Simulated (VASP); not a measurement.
# Be2C (Im-3m) in VASP: density of states with PBE

Aim: the density of states of Be2C with PBE.

All numbers are computed with VASP 6.6.1; they aren't measurements. Logs are shortened: lines on timing, memory, paths and dates and some standing lists are left out, and cuts for length are marked.

## Step 1: Starting point

Symmetry: Im-3m, No. 229, cubic system. The conventional cell has a = 6.560 Å, b = 6.560 Å, c = 6.560 Å, α = 90.00°, β = 90.00°, γ = 90.00°. Be (site symmetry -4m2) has 2 C at 1.64 Å as nearest neighbours. C (site symmetry 4/mmm) has 4 Be at 1.64 Å as nearest neighbours.

The cell was built by a generator and needn't be a form met in nature.

## Step 2: Density of states, PBE

Contents of POSCAR:

```
Be2C
1.0
   -3.2799690770      3.2799690770      3.2799690770
    3.2799690770     -3.2799690770      3.2799690770
    3.2799690770      3.2799690770     -3.2799690770
Be C
6 3
Direct
    0.5000000000      0.7500000000      0.2500000000
    0.5000000000      0.2500000000      0.7500000000
    0.2500000000      0.7500000000      0.5000000000
    0.7500000000      0.2500000000      0.5000000000
    0.2500000000      0.5000000000      0.7500000000
    0.7500000000      0.5000000000      0.2500000000
    0.5000000000      0.0000000000      0.5000000000
    0.5000000000      0.5000000000      0.0000000000
    0.0000000000      0.5000000000      0.5000000000
```

Contents of INCAR.step1:

```
SYSTEM = Be2C
PREC = Accurate ; ENCUT = 520
EDIFF = 1E-6 ; ISMEAR = 0
SIGMA = 0.02 ; LREAL = .FALSE.
LASPH = .TRUE. ; NELM = 100
ALGO = Normal ; ISIF = 2
LWAVE = .FALSE. ; LCHARG = .TRUE.
GGA = PE ; NBANDS = 22
```

Contents of KPOINTS.step1:

```
regular mesh
0
G
  6 6 6
  0 0 0
```

Contents of INCAR.step2:

```
SYSTEM = Be2C
PREC = Accurate ; ENCUT = 520
EDIFF = 1E-6 ; ISMEAR = -5
SIGMA = 0.02 ; LREAL = .FALSE.
LASPH = .TRUE. ; NELM = 100
ALGO = Normal ; ISIF = 2
LWAVE = .FALSE. ; LCHARG = .FALSE.
GGA = PE ; LORBIT = 10
NEDOS = 1001 ; ICHARG = 11
```

Contents of KPOINTS.step2:

```
regular mesh
0
G
  9 9 9
  0 0 0
```

Potentials or basis: VASP PAW PBE potentials, release 64 (Be, C).

On the command line:

```console
cat potpaw_PBE.64/Be/POTCAR potpaw_PBE.64/C/POTCAR > POTCAR
cp INCAR.step1 INCAR
cp KPOINTS.step1 KPOINTS
mpirun -np 1 vasp_std > vasp.out
cp INCAR.step2 INCAR
cp KPOINTS.step2 KPOINTS
mpirun -np 1 vasp_std > vasp.out
```

OUTCAR:

```text
SYSTEM = Be2C
   PREC = Accurate
   ENCUT = 520
   EDIFF = 1E-6
   ISMEAR = -5
   LREAL = .FALSE.
   LASPH = .TRUE.
   NELM = 100
   ISIF = 2
   GGA = PE
   LORBIT = 10
   ICHARG = 11

 ion  position               nearest neighbor table
   1  0.500  0.750  0.250-   7 1.64   8 1.64   6 2.32   3 2.32   4 2.32   5 2.32
   2  0.500  0.250  0.750-   7 1.64   8 1.64   6 2.32   4 2.32   5 2.32   3 2.32
   3  0.250  0.750  0.500-   7 1.64   9 1.64   5 2.32   1 2.32   2 2.32   6 2.32
   4  0.750  0.250  0.500-   7 1.64   9 1.64   6 2.32   2 2.32   5 2.32   1 2.32
   5  0.250  0.500  0.750-   8 1.64   9 1.64   3 2.32   1 2.32   2 2.32   4 2.32
   6  0.750  0.500  0.250-   8 1.64   9 1.64   4 2.32   1 2.32   3 2.32   2 2.32
   7  0.500  0.000  0.500-   1 1.64   2 1.64   3 1.64   4 1.64
   8  0.500  0.500  0.000-   1 1.64   2 1.64   5 1.64   6 1.64
   9  0.000  0.500  0.500-   3 1.64   4 1.64   5 1.64   6 1.64

  LATTYP: Found a body centered cubic cell.
 ALAT       =     6.5599381540

  Lattice vectors:

 A1 = (  -3.2799690770,   3.2799690770,   3.2799690770)
 A2 = (   3.2799690770,  -3.2799690770,   3.2799690770)
 A3 = (   3.2799690770,   3.2799690770,  -3.2799690770)

Analysis of symmetry for initial positions (statically):
=====================================================================
 Subroutine PRICEL returns:
 Original cell was already a primitive cell.

 Routine SETGRP: Setting up the symmetry group for a
 body centered cubic supercell.

 Subroutine GETGRP returns: Found 48 space group operations
 (whereof 48 operations were pure point group operations)
 out of a pool of 48 trial point group operations.

The static configuration has the point symmetry O_h .

Analysis of symmetry for dynamics (positions and initial velocities):
=====================================================================
 Subroutine PRICEL returns:
 Original cell was already a primitive cell.

 Routine SETGRP: Setting up the symmetry group for a
 body centered cubic supercell.

 Subroutine GETGRP returns: Found 48 space group operations
 (whereof 48 operations were pure point group operations)
 out of a pool of 48 trial point group operations.

The dynamic configuration has the point symmetry O_h .

 Subroutine INISYM returns: Found 48 space group operations
 (whereof 48 operations are pure point group operations),
 and found     1 'primitive' translations

----------------------------------------------------------------------------------------

                                     Primitive cell

  volume of cell :     141.1462

[... 124 lines left out ...]
     AMIX_MAG =   1.60;   BMIX_MAG =  1.00
  volume/ion in A,a.u.               =      15.68       105.83
  Fermi-wavevector in a.u.,A,eV,Ry     =   0.906961  1.713909 11.191868  0.822579
  Thomas-Fermi vector in A             =   2.030712
   LORBIT       =     10    0 simple, 1 ext, 2 COOP (PROOUT), +10 PAW based schemes
   GGA     = PE    functional components
   LHFCALC =     F    Hartree Fock is set to
   AEXX    =    0.0000 exact exchange contribution
   IVDW    =     0    specifies the selected vdW correction
   LEPSILON=     F    determine dielectric tensor
   LRPA    =     F    only Hartree local field effects (RPA)
 non-spin polarized calculation
 Fermi weights with tetrahedron method with Bloechl corrections
  energy-cutoff  :      520.00
  volume of cell :      141.15
 maximum number of plane-waves:      3821

 number of electron      23.9999996 magnetization

 Free energy of the ion-electron system (eV)
  ---------------------------------------------------
  ext. energy  EPLUGINS =         0.00000000
  ---------------------------------------------------
  free energy    TOTEN  =       -46.96134752 eV

  energy without entropy =      -46.96134752  energy(sigma->0) =      -46.96134752

 E-fermi :  -0.1037     XC(G=0):  -7.4142

 val. band max:       -0.1061802030   @ k =   0.4444   0.0000   0.0000
 cond. band min:       1.2324732632   @ k =   0.0000   0.0000   0.0000
 fundamental gap:      1.3386534662
 Fermi energy:        -0.1036852212

 k-point     1 :       0.0000    0.0000    0.0000
  band No.  band energies     occupation
      1     -10.5458      2.00000
      2      -9.9171      2.00000
      3      -9.9170      2.00000
      4      -3.8289      2.00000
      5      -3.8289      2.00000
      6      -3.8289      2.00000
[... 457 lines left out ...]
      4      -4.1392      2.00000
      5      -4.0186      2.00000
      6      -3.8600      2.00000
[... 9 lines left out ...]
     16       4.4651      0.00000
     17       5.4076      0.00000

 [... further k-points ...]
[... 5 lines left out ...]
  --------------------------------------------------------------------------------------
  -------------------------------------------------------------------------------------
  Total       -0.0051178     -0.0051178     -0.0051178      0.0000000      0.0000000     -0.0000000
  in kB       -0.0580930     -0.0580930     -0.0580930      0.0000000      0.0000000     -0.0000000
  external PRESSURE =      -0.0580930 kB  Pullay stress =       0.0000000 kB

 VOLUME and BASIS-vectors are now :
 -----------------------------------------------------------------------------
  energy-cutoff  :      520.00
  volume of cell :      141.15
      direct lattice vectors                 reciprocal lattice vectors
    -3.279969077  3.279969077  3.279969077     0.000000000  0.152440462  0.152440462
     3.279969077 -3.279969077  3.279969077     0.152440462  0.000000000  0.152440462
     3.279969077  3.279969077 -3.279969077     0.152440462  0.152440462  0.000000000

 POSITION                                       TOTAL-FORCE (eV/Angst)
 -----------------------------------------------------------------------------------
      1.63998      0.00000      3.27997        -0.000000      0.000000     -0.000000
      1.63998      3.27997      0.00000        -0.000000     -0.000000      0.000000
      3.27997      0.00000      1.63998        -0.000000      0.000000      0.000000
      0.00000      3.27997      1.63998         0.000000     -0.000000      0.000000
      3.27997      1.63998      0.00000        -0.000000      0.000000      0.000000
      0.00000      1.63998      3.27997         0.000000      0.000000     -0.000000
      0.00000      3.27997      0.00000         0.000000      0.000000      0.000000
      0.00000      0.00000      3.27997         0.000000      0.000000      0.000000
      3.27997      0.00000      0.00000         0.000000      0.000000      0.000000
 -----------------------------------------------------------------------------------
    total drift:                               -0.000000      0.000000      0.000000

  FREE ENERGIE OF THE ION-ELECTRON SYSTEM (eV)
  ---------------------------------------------------
  free  energy   TOTEN  =       -46.9613475237 eV

  energy  without entropy=      -46.9613475237  energy(sigma->0) =      -46.96134752

 total charge

# of ion       s       p       d       tot
------------------------------------------
    1        0.499   0.767   0.000   1.266
    2        0.499   0.767   0.000   1.266
    3        0.499   0.767   0.000   1.266
    4        0.499   0.767   0.000   1.266
    5        0.499   0.767   0.000   1.266
    6        0.499   0.767   0.000   1.266
    7        0.855   1.668   0.000   2.523
    8        0.855   1.668   0.000   2.523
    9        0.855   1.668   0.000   2.523
--------------------------------------------------
tot          5.561   9.602   0.000  15.164
```

Run time: 69 s. Hardware: 1 thread of Intel Xeon 6975P-C (Granite Rapids), shared host; peak memory 0.26 GiB.

Results:

```yaml
Valence_electrons_inside_the_program's_atomic_spheres: Be 1.27; C 2.52
```

States per cell in windows of 0.5 eV (zero at the valence-band top; states under -8 eV left out):
| from (eV) | total | C7_p | C8_p | C9_p | Be1_p | Be2_p | Be3_p |
| --- | --- | --- | --- | --- | --- | --- | --- |
| -8.0 | 0.00 | 0.00 | 0.00 | 0.00 | 0.00 | 0.00 | 0.00 |
| -7.5 | 0.00 | 0.00 | 0.00 | 0.00 | 0.00 | 0.00 | 0.00 |
| -7.0 | 0.00 | 0.00 | 0.00 | 0.00 | 0.00 | 0.00 | 0.00 |
| -6.5 | 0.00 | 0.00 | 0.00 | 0.00 | 0.00 | 0.00 | 0.00 |
| -6.0 | 0.00 | 0.00 | 0.00 | 0.00 | 0.00 | 0.00 | 0.00 |
| -5.5 | 0.00 | 0.00 | 0.00 | 0.00 | 0.00 | 0.00 | 0.00 |
| -5.0 | 0.00 | 0.00 | 0.00 | 0.00 | 0.00 | 0.00 | 0.00 |
| -4.5 | 0.95 | 0.07 | 0.07 | 0.07 | 0.02 | 0.02 | 0.02 |
| -4.0 | 4.10 | 0.33 | 0.33 | 0.33 | 0.09 | 0.09 | 0.09 |
| -3.5 | 2.46 | 0.23 | 0.23 | 0.23 | 0.09 | 0.09 | 0.09 |
| -3.0 | 4.45 | 0.50 | 0.50 | 0.50 | 0.27 | 0.27 | 0.27 |
| -2.5 | 0.13 | 0.01 | 0.01 | 0.01 | 0.01 | 0.01 | 0.01 |
| -2.0 | 0.51 | 0.03 | 0.03 | 0.03 | 0.02 | 0.02 | 0.02 |
| -1.5 | 1.04 | 0.08 | 0.08 | 0.08 | 0.03 | 0.03 | 0.03 |
| -1.0 | 2.17 | 0.19 | 0.19 | 0.19 | 0.06 | 0.06 | 0.06 |
| -0.5 | 2.16 | 0.23 | 0.23 | 0.23 | 0.04 | 0.04 | 0.04 |
| 0.0 | 0.00 | 0.00 | 0.00 | 0.00 | 0.00 | 0.00 | 0.00 |
| 0.5 | 0.00 | 0.00 | 0.00 | 0.00 | 0.00 | 0.00 | 0.00 |
| 1.0 | 0.02 | 0.00 | 0.00 | 0.00 | 0.00 | 0.00 | 0.00 |
| 1.5 | 0.33 | 0.00 | 0.00 | 0.00 | 0.02 | 0.02 | 0.02 |
| 2.0 | 0.73 | 0.01 | 0.01 | 0.01 | 0.04 | 0.04 | 0.04 |
| 2.5 | 1.32 | 0.02 | 0.02 | 0.02 | 0.08 | 0.08 | 0.08 |
| 3.0 | 2.13 | 0.07 | 0.07 | 0.07 | 0.11 | 0.11 | 0.11 |
| 3.5 | 1.48 | 0.05 | 0.05 | 0.05 | 0.06 | 0.06 | 0.06 |
| 4.0 | 0.84 | 0.03 | 0.03 | 0.03 | 0.02 | 0.02 | 0.02 |
| 4.5 | 1.11 | 0.05 | 0.05 | 0.05 | 0.03 | 0.03 | 0.03 |
| 5.0 | 0.56 | 0.03 | 0.03 | 0.03 | 0.01 | 0.01 | 0.01 |
| 5.5 | 1.00 | 0.05 | 0.05 | 0.05 | 0.03 | 0.03 | 0.03 |
| 6.0 | 0.25 | 0.01 | 0.01 | 0.01 | 0.01 | 0.01 | 0.01 |
| 6.5 | 0.12 | 0.01 | 0.01 | 0.01 | 0.01 | 0.01 | 0.01 |
| 7.0 | 0.08 | 0.00 | 0.00 | 0.00 | 0.00 | 0.00 | 0.00 |
| 7.5 | 0.05 | 0.00 | 0.00 | 0.00 | 0.00 | 0.00 | 0.00 |
